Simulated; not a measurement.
## SrSi in the CsCl-type structure

The computed numbers are results of PBE, scalar-relativistic (no spin polarisation) in a plane-wave PAW code at 420 eV, Γ-centred 10×10×10 mesh, 0.05 eV Gaussian smearing. The datasets are the program's generated set soft_2.

```
CELL_PARAMETERS angstrom
3.80902 0.00000 0.00000
0.00000 3.80902 0.00000
0.00000 0.00000 3.80902
ATOMIC_POSITIONS crystal
Sr 0.00000 0.00000 0.00000
Si 0.50000 0.50000 0.50000
```

The start was a prototype's sites filled with these elements. The Crystallography Open Database lists the compound in space group Cmcm, so this is a trial structure.

The cell has space group Pm-3m (read at 0.01 Å). In it the stress is -0.02, -0.02, -0.02, 0.00, 0.00, 0.00 GPa and the largest force component 0.000 eV/Å. Each change below starts from this cell, without further relaxation. Stress is in GPa, positive in compression, in the order xx, yy, zz, yz, xz, xy; energies are counted from the cell above and are free energies with the smearing's entropy, which match forces and stress in a metal.

Q: One atom was moved along a Cartesian axis, and these forces appeared. Which atom, and about how far?
```tsv
atom	Fx (eV/Å)	Fy	Fz
Sr1	0.501	0.000	0.000
Si2	-0.501	0.000	0.000
```

A: Atom 2 (Si) is moved by 0.20 Å along x; the energy changes by 50.3 meV per cell. Moving the other atom the opposite way is the same thing.

Q: One atom was moved along a Cartesian axis, and these forces appeared. Which atom, and about how far?
```
atom  Fx (eV/Å)      Fy     Fz
 Sr1      0.000  -0.052  0.000
 Si2      0.000   0.052  0.000
```

A: Atom 1 (Sr) is moved by 0.02 Å along y; the energy changes by 0.5 meV per cell. Moving the other atom the opposite way is the same thing.

Q: What stress follows from an engineering strain of -2 % in yy, atoms carried along?

A: 0.67, 0.72, 0.67, 0.00, 0.00, 0.00 GPa; the energy changes by 1.7 meV per cell.
The change of the stress over the strain gives a clamped-atom stiffness of about 37 GPa for this component, a secant value that lies under the elastic constant in tension and over it in compression, by several per cent for each per cent of strain.
In a harmonic crystal the energy would rise by V(½Cε² − σ₀ε), with σ₀ the stress of the unstrained cell, = 2.4 meV, so the response isn't harmonic at this size, the electronic state shifts or, in a metal, the mesh is too coarse for so small an energy.

Q: What stress follows from an engineering strain of 3 % in xz, atoms carried along?

A: 0.03, -0.05, 0.03, 0.00, -0.85, 0.00 GPa; the energy changes by 4.3 meV per cell.
The change of the stress over the strain gives a clamped-atom stiffness of about 28 GPa for this component.
In a harmonic crystal the energy would rise by V(½Cε² − σ₀ε), with σ₀ the stress of the unstrained cell, = 4.4 meV, which matches.

Q: All atoms and the cell are disturbed at random:
```xyz
2
Lattice="3.8205 -0.0404 -0.0168 -0.0404 3.8002 0.0238 -0.0168 0.0238 3.7878" Properties=species:S:1:pos:R:3 pbc="T T T"
Sr   -0.0222    0.0312   -0.0446
Si    1.9039    1.8606    1.9420
```
Give the energy change, the stress and the forces.

A: 21.7 meV per cell; stress 0.42, 0.25, 0.20, -0.48, 0.30, 0.51 GPa.
```
atom  Fx (eV/Å)      Fy      Fz
 Sr1      0.111  -0.168   0.248
 Si2     -0.111   0.168  -0.248
```

Q: All atoms and the cell are disturbed at random:
```
CELL_PARAMETERS angstrom
3.78914 -0.03849 -0.00419
-0.03849 3.80741 0.00116
-0.00419 0.00116 3.79109
ATOMIC_POSITIONS crystal
Sr 0.99140 0.98818 0.00805
Si 0.50860 0.51182 0.49195
```
Give the energy change, the stress and the forces.

A: 24.9 meV per cell; stress 0.47, 0.61, 0.44, -0.16, -0.06, 0.75 GPa.
```tsv
atom	Fx (eV/Å)	Fy	Fz
Sr1	0.194	0.252	-0.165
Si2	-0.194	-0.252	0.165
```

Timing: 7 timed runs behind this (PBE single point; inputs of 2 atoms) took 2.3 to 16 s of wall time each (median 6.9 s), on 2 threads of Arm Neoverse V2. Launch command: `dft run input.yaml --threads 2 --pin off --max-ram 2662MiB --backend cpu --events-out ev --progress --plain --runs-dir out`. The hosts were shared with other jobs. The program was a development build.
